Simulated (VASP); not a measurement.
# ScAlN2 in VASP: one cell, several levels of theory, part 2 of 3

The system is ScAlN2, ordered on the wurtzite lattice (P3m1) with 4 atoms a cell, a generated structure that needn't be the ground state.

VASP 6.6.1, plane waves, PAW.

## (3) LDA at this geometry

INCAR reads:

```
ENCUT = 520.000000
SIGMA = 0.010000
EDIFF = 1.00e-07
GGA = CA
PREC = Accurate
IBRION = -1
ISIF = 2
ISMEAR = 0
NBANDS = 20
NELM = 120
NSW = 0
LASPH = .TRUE.
LCHARG = .TRUE.
LELF = .TRUE.
LWAVE = .FALSE.
LREAL = .FALSE.
```

KPOINTS reads:

```
KPOINTS created by Atomic Simulation Environment
0
Gamma
12 12 6
0 0 0
```

KPOINTS_OPT reads:

```
special points
6
Reciprocal
0.0000000000 0.0000000000 0.0000000000 1
0.5000000000 0.0000000000 0.0000000000 1
0.3333333333 0.3333333333 0.0000000000 1
0.0000000000 0.0000000000 0.5000000000 1
0.5000000000 0.0000000000 0.5000000000 1
0.3333333333 0.3333333333 0.5000000000 1
```

POSCAR reads:

```
Al Sc N
 1.0000000000000000
     3.3222976033129403    0.0000000000287195    0.0000000000000000
    -1.6611488016813416    2.8771941233868019    0.0000000000000000
     0.0000000000000000    0.0000000000000000    5.1666431348404078
 Al  Sc  N
   1   1   2
Cartesian
 -0.0000000000165811  1.9181294156007747 -0.0051965539837872
  1.6611488016481792  0.9590647078147471  2.5094370649767992
 -0.0000000000165811  1.9181294156007747  1.8706353805453531
  1.6611488016481792  0.9590647078147471  4.6667495944323489
```

Potentials: the recommended LDA PAW datasets, 24 valence electrons in the neutral cell.

The run is started by

```console
$ mpirun -np 1 vasp_std
```

Printed to the terminal (iteration lines stand in OSZICAR):

```text
POSCAR found type information on POSCAR AlScN
 POSCAR found :  3 types and       4 ions
 LDA part: xc-table for (Slater(with rela. corr.)+CA(PZ))
 , standard interpolation
 POSCAR, INCAR and KPOINTS ok, starting setup
 FFT: planning ... GRIDC
 FFT: planning ... GRID_SOFT
 FFT: planning ... GRID
 WAVECAR not read
 entering main loop
 Start KPOINTS_OPT (optional k-point list driver)
k-point batch [1-6\6]
```

OSZICAR:

```text
N       E                     dE             d eps       ncg     rms          rms(c)
DAV:   1     0.245149299248E+03    0.24515E+03   -0.12019E+04  4048   0.124E+03
DAV:   2    -0.160513600815E+02   -0.26120E+03   -0.25252E+03  4344   0.387E+02
DAV:   3    -0.424873844518E+02   -0.26436E+02   -0.25843E+02  6120   0.122E+02
DAV:   4    -0.431579396419E+02   -0.67056E+00   -0.66904E+00  6224   0.202E+01
DAV:   5    -0.431623000883E+02   -0.43604E-02   -0.43587E-02  5092   0.133E+00    0.191E+01
DAV:   6    -0.356590554426E+02    0.75032E+01   -0.36206E+01  6460   0.505E+01    0.762E+00
DAV:   7    -0.355120742955E+02    0.14698E+00   -0.18808E+00  6260   0.135E+01    0.534E+00
DAV:   8    -0.354243630878E+02    0.87711E-01   -0.26312E-01  6400   0.586E+00    0.622E-01
DAV:   9    -0.354192385433E+02    0.51245E-02   -0.13155E-02  6372   0.151E+00    0.441E-01
DAV:  10    -0.354183026353E+02    0.93591E-03   -0.10188E-02  6416   0.110E+00    0.172E-01
DAV:  11    -0.354182055486E+02    0.97087E-04   -0.53297E-04  5524   0.166E-01    0.877E-02
DAV:  12    -0.354181301606E+02    0.75388E-04   -0.30297E-04  6424   0.187E-01    0.140E-02
DAV:  13    -0.354181290629E+02    0.10977E-05   -0.14214E-05  6136   0.394E-02    0.575E-03
DAV:  14    -0.354181291102E+02   -0.47312E-07   -0.83364E-07  4956   0.889E-03
   1 F= -.35418129E+02 E0= -.35418129E+02  d E =-.914218E-98
       N       E                     dE             ncg
DAV:   1     0.391576777476E+04   -0.37245E+04      240
DAV:   2     0.246917543754E+04   -0.14466E+04      240
DAV:   3     0.231976035992E+04   -0.14942E+03      336
DAV:   4     0.231294315395E+04   -0.68172E+01      360
DAV:   5     0.231286506228E+04   -0.78092E-01      292
DAV:   6     0.231286242878E+04   -0.26335E-02      368
DAV:   7     0.231286241095E+04   -0.17828E-04      296
DAV:   8     0.231286241056E+04   -0.38919E-06      376
DAV:   9     0.231286241055E+04   -0.43892E-08      208
```

From OUTCAR:

```text
k-points           NKPTS =    100   k-points in BZ     NKDIM =    100   number of bands    NBANDS=     20

   NELECT =      24.0000    total number of electrons

   dimension x,y,z NGX =    28 NGY =   28 NGZ =   40
   dimension x,y,z NGXF=    56 NGYF=   56 NGZF=   80

  energy-cutoff  :      520.00
  volume of cell :       49.39
      direct lattice vectors                 reciprocal lattice vectors
     3.322297603  0.000000000  0.000000000     0.300996515  0.173780419  0.000000000
    -1.661148802  2.877194123  0.000000000    -0.000000000  0.347560838  0.000000000
     0.000000000  0.000000000  5.166643135     0.000000000  0.000000000  0.193549269

 k-points in reciprocal lattice and weights: KPOINTS created by Atomic Simulation Env
   0.00000000  0.00000000  0.00000000       0.001
   0.08333333 -0.00000000  0.00000000       0.007
   0.16666667 -0.00000000  0.00000000       0.007
   0.25000000 -0.00000000  0.00000000       0.007
   0.33333333 -0.00000000  0.00000000       0.007
   0.41666667 -0.00000000  0.00000000       0.007
   0.50000000 -0.00000000  0.00000000       0.003
   0.08333333  0.08333333  0.00000000       0.007
[... 92 more k-points ...]

 E-fermi :   4.0728

 k-point     1 :       0.0000    0.0000    0.0000
  band No.  band energies     occupation
      1     -42.2631      2.00000
      2     -21.3956      2.00000
      3     -21.1828      2.00000
      4     -21.1828      2.00000
      5      -9.5915      2.00000
      6      -7.6702      2.00000
      7       0.0173      2.00000
      8       2.4129      2.00000
      9       2.4129      2.00000
     10       3.3051      2.00000
     11       3.3051      2.00000
     12       3.5944      2.00000
     13       7.1872      0.00000
     14       8.8469      0.00000
     15       8.8469      0.00000
     16      10.5404      0.00000
     17      11.7564      0.00000
     18      12.3059      0.00000
     19      12.3059      0.00000
     20      13.8870      0.00000

 k-point     2 :       0.0833   -0.0000    0.0000
  band No.  band energies     occupation
      1     -42.2599      2.00000
      2     -21.3923      2.00000
      3     -21.2139      2.00000
      4     -21.1893      2.00000
      5      -9.5179      2.00000
      6      -7.6380      2.00000
      7       0.0940      2.00000
      8       2.3064      2.00000
      9       2.4603      2.00000
     10       2.9122      2.00000
     11       3.2582      2.00000
     12       3.6116      2.00000
     13       7.5991      0.00000
     14       8.7020      0.00000
     15       8.8140      0.00000
     16      10.4204      0.00000
     17      11.9350      0.00000
     18      12.2310      0.00000
     19      12.3151      0.00000
     20      13.6062      0.00000

 k-point     3 :       0.1667   -0.0000    0.0000
  band No.  band energies     occupation
      1     -42.2513      2.00000
      2     -21.3870      2.00000
      3     -21.2937      2.00000
      4     -21.2070      2.00000
      5      -9.3083      2.00000
      6      -7.5562      2.00000
      7       0.3062      2.00000
      8       1.8856      2.00000
      9       2.2613      2.00000
     10       2.5697      2.00000
     11       3.1557      2.00000
     12       3.6322      2.00000
     13       8.2818      0.00000
     14       8.5185      0.00000
     15       8.7603      0.00000
     16      10.1084      0.00000
     17      11.7585      0.00000
     18      12.2872      0.00000
     19      12.5411      0.00000
     20      13.3484      0.00000

 k-point     4 :       0.2500   -0.0000    0.0000
  band No.  band energies     occupation
      1     -42.2395      2.00000
      2     -21.4349      2.00000
      3     -21.3448      2.00000
      4     -21.2310      2.00000
      5      -8.9954      2.00000
      6      -7.4627      2.00000
      7       0.5474      2.00000
      8       1.0604      2.00000
      9       2.0276      2.00000
     10       2.6222      2.00000
     11       3.1216      2.00000
     12       3.6298      2.00000
     13       7.8953      0.00000
     14       8.7794      0.00000
     15       9.1990      0.00000
     16       9.8121      0.00000
     17      11.3593      0.00000
     18      12.1157      0.00000
     19      12.3475      0.00000
     20      14.1473      0.00000

 k-point     5 :       0.3333   -0.0000    0.0000
  band No.  band energies     occupation
      1     -42.2277      2.00000
      2     -21.5393      2.00000
      3     -21.3365      2.00000
      4     -21.2549      2.00000
      5      -8.6356      2.00000
      6      -7.4024      2.00000
      7       0.0864      2.00000
      8       0.9893      2.00000
      9       1.9725      2.00000
     10       2.5433      2.00000
     11       3.2235      2.00000
     12       3.6148      2.00000
     13       7.5735      0.00000
     14       8.9418      0.00000
     15       9.2681      0.00000
     16       9.6727      0.00000
     17      10.9008      0.00000
     18      11.7551      0.00000
     19      12.3933      0.00000
     20      14.4161      0.00000

 k-point     6 :       0.4167   -0.0000    0.0000
  band No.  band energies     occupation
      1     -42.2190      2.00000
      2     -21.6183      2.00000
      3     -21.3260      2.00000
      4     -21.2723      2.00000
      5      -8.3177      2.00000
      6      -7.4001      2.00000
      7      -0.4689      2.00000
      8       1.1659      2.00000
      9       2.0000      2.00000
     10       2.4492      2.00000
     11       3.3337      2.00000
     12       3.6319      2.00000
     13       7.4606      0.00000
     14       8.9581      0.00000
     15       9.2238      0.00000
     16       9.4978      0.00000
     17      10.5566      0.00000
     18      11.3019      0.00000
     19      12.5624      0.00000
     20      14.4254      0.00000

 k-point     7 :       0.5000   -0.0000    0.0000
  band No.  band energies     occupation
      1     -42.2158      2.00000
      2     -21.6471      2.00000
      3     -21.3220      2.00000
      4     -21.2786      2.00000
      5      -8.1785      2.00000
      6      -7.4186      2.00000
      7      -0.6731      2.00000
      8       1.2334      2.00000
      9       2.0114      2.00000
     10       2.4122      2.00000
     11       3.3759      2.00000
     12       3.6573      2.00000
     13       7.4787      0.00000
     14       8.7281      0.00000
     15       9.4014      0.00000
     16       9.4279      0.00000
     17      10.4422      0.00000
     18      11.0570      0.00000
     19      12.5977      0.00000
     20      14.4942      0.00000

 k-point     8 :       0.0833    0.0833    0.0000
  band No.  band energies     occupation
      1     -42.2540      2.00000
      2     -21.3875      2.00000
      3     -21.2682      2.00000
      4     -21.2029      2.00000
      5      -9.3762      2.00000
      6      -7.5810      2.00000
      7       0.2399      2.00000
      8       2.1314      2.00000
      9       2.2616      2.00000
     10       2.6218      2.00000
     11       3.1529      2.00000
     12       3.6291      2.00000
     13       8.2057      0.00000
     14       8.5185      0.00000
     15       8.7219      0.00000
     16      10.2119      0.00000
     17      11.8002      0.00000
     18      12.3286      0.00000
     19      12.5227      0.00000
     20      13.2967      0.00000

 k-point     9 :       0.1667    0.0833    0.0000
  band No.  band energies     occupation
      1     -42.2438      2.00000
      2     -21.4018      2.00000
      3     -21.3368      2.00000
      4     -21.2276      2.00000
      5      -9.1145      2.00000
      6      -7.4936      2.00000
      7       0.4899      2.00000
      8       1.4126      2.00000
      9       1.9961      2.00000
     10       2.6703      2.00000
     11       3.0289      2.00000
     12       3.6379      2.00000
     13       8.1497      0.00000
     14       8.5926      0.00000
     15       9.1052      0.00000
     16       9.9398      0.00000
     17      11.4005      0.00000
     18      12.2716      0.00000
     19      12.4853      0.00000
     20      13.7661      0.00000

 k-point    10 :       0.2500    0.0833    0.0000
  band No.  band energies     occupation
      1     -42.2320      2.00000
      2     -21.4909      2.00000
      3     -21.3405      2.00000
      4     -21.2562      2.00000
      5      -8.7758      2.00000
      6      -7.4179      2.00000
      7       0.4384      2.00000
      8       0.9384      2.00000
      9       1.9021      2.00000
     10       2.5502      2.00000
     11       3.0866      2.00000
     12       3.6294      2.00000
     13       7.7879      0.00000
     14       8.6610      0.00000
     15       9.4983      0.00000
     16       9.7850      0.00000
     17      10.9873      0.00000
     18      12.0369      0.00000
     19      12.3359      0.00000
     20      14.4495      0.00000

[... the tables of k-points 11 to 100 left out ...]

  Total       -1.4719591     -1.4719591     -1.4795313     -0.0000000     -0.0000000      0.0000000
  in kB      -47.7518462    -47.7518462    -47.9974950     -0.0000000     -0.0000000      0.0000000
  external PRESSURE =     -47.8337291 kB  Pullay stress =       0.0000000 kB

 POSITION                                       TOTAL-FORCE (eV/Angst)
 -----------------------------------------------------------------------------------
     -0.00000      1.91813      5.16145         0.000000     -0.000000     -0.087312
      1.66115      0.95906      2.50944        -0.000000     -0.000000      0.013948
     -0.00000      1.91813      1.87064         0.000000     -0.000000      0.132581
      1.66115      0.95906      4.66675         0.000000      0.000000     -0.059218
 -----------------------------------------------------------------------------------
    total drift:                                0.000000     -0.000000     -0.000162

  FREE ENERGIE OF THE ION-ELECTRON SYSTEM (eV)
  ---------------------------------------------------
  free  energy   TOTEN  =       -35.4181291102 eV

  energy  without entropy=      -35.4181291102  energy(sigma->0) =      -35.41812911
```

Hardware: 1 MPI rank of Intel Xeon Platinum 8488C, shared host.

The levels at the points of KPOINTS_OPT are read from vasprun.xml.

Levels at the named points, in eV from the top of band v (v: the last filled band by count, c: the next):

| point | v−1 | v | c | c+1 |
| --- | --- | --- | --- | --- |
| Γ | -0.62 | -0.33 | 3.26 | 4.92 |
| M | -0.55 | -0.27 | 3.55 | 4.80 |
| K | -1.34 | -0.07 | 3.11 | 5.07 |
| A | -0.61 | -0.61 | 4.83 | 5.26 |
| L | -0.27 | -0.22 | 3.65 | 4.70 |
| H | -0.84 | 0.00 | 3.08 | 4.46 |

Gap with LDA: 3.08 eV, direct (H). Pressure: -4.78 GPa, and the largest force is 0.133 eV/Å, on atom 3 (N).

Density in a lattice plane of the grid's cell (edges 3.32 and 5.17 Å, at 0.333 of the third edge), which holds Sc and N.

Values in e/Å³, 12 rows by 8 columns:
```
0.34 0.15 0.19 0.50 1.84 3.55 3.27 1.20
0.25 0.12 0.15 0.37 1.28 2.96 2.51 0.86
0.14 0.08 0.09 0.19 0.48 0.90 0.78 0.36
0.09 0.06 0.07 0.11 0.31 0.66 0.56 0.22
0.14 0.10 0.10 0.22 1.48 4.00 3.30 0.83
0.28 0.22 0.22 0.49 3.61 9.06 7.59 2.06
0.35 0.39 0.37 0.43 2.26 6.15 5.05 1.31
0.29 0.40 0.37 0.26 0.45 1.23 0.99 0.33
0.18 0.25 0.23 0.16 0.11 0.13 0.12 0.12
0.13 0.14 0.14 0.12 0.12 0.13 0.13 0.12
0.16 0.12 0.13 0.18 0.31 0.45 0.41 0.26
0.27 0.14 0.16 0.37 0.97 2.07 1.75 0.70
```
Columns run along the first of these edges and rows up along the second, over one cell in 8 and 12 even steps from the bottom left corner. Atoms in the plane (fractional): Sc at (0.67, 0.49), N at (0.67, 0.90).

ELF in the same plane.

Values, 12 rows by 8 columns:
```
0.69 0.24 0.37 0.76 0.81 0.24 0.46 0.82
0.59 0.20 0.30 0.69 0.82 0.67 0.73 0.80
0.35 0.12 0.17 0.46 0.67 0.74 0.73 0.61
0.07 0.07 0.07 0.07 0.15 0.29 0.25 0.11
0.05 0.18 0.12 0.11 0.61 0.75 0.73 0.44
0.11 0.51 0.36 0.24 0.76 0.85 0.83 0.64
0.22 0.72 0.60 0.19 0.65 0.82 0.79 0.47
0.40 0.73 0.68 0.22 0.23 0.58 0.50 0.14
0.37 0.60 0.55 0.24 0.05 0.05 0.05 0.08
0.18 0.30 0.27 0.15 0.14 0.21 0.19 0.13
0.26 0.14 0.16 0.35 0.59 0.71 0.68 0.52
0.62 0.19 0.31 0.71 0.83 0.80 0.81 0.81
```
Columns run along the first of these edges and rows up along the second, over one cell in 8 and 12 even steps from the bottom left corner. Atoms in the plane (fractional): Sc at (0.67, 0.49), N at (0.67, 0.90).

Both are smooth fields of the valence electrons: close to the nuclei they are not physical.

Outside the cores ELF peaks at 0.87 on the N–Al line, 0.8 Å from N; 0.85 in the shell around N, 0.7 Å from N.

(Continued in part 3 of 3.)

Run times: 3 timed runs behind this (inputs of 4 atoms) took 1.9 to 2.1 min of wall time each, on one MPI rank of Intel Xeon Platinum 8488C. Among them: LDA single point, 1.9 min. The machines were shared, so the times are rough.
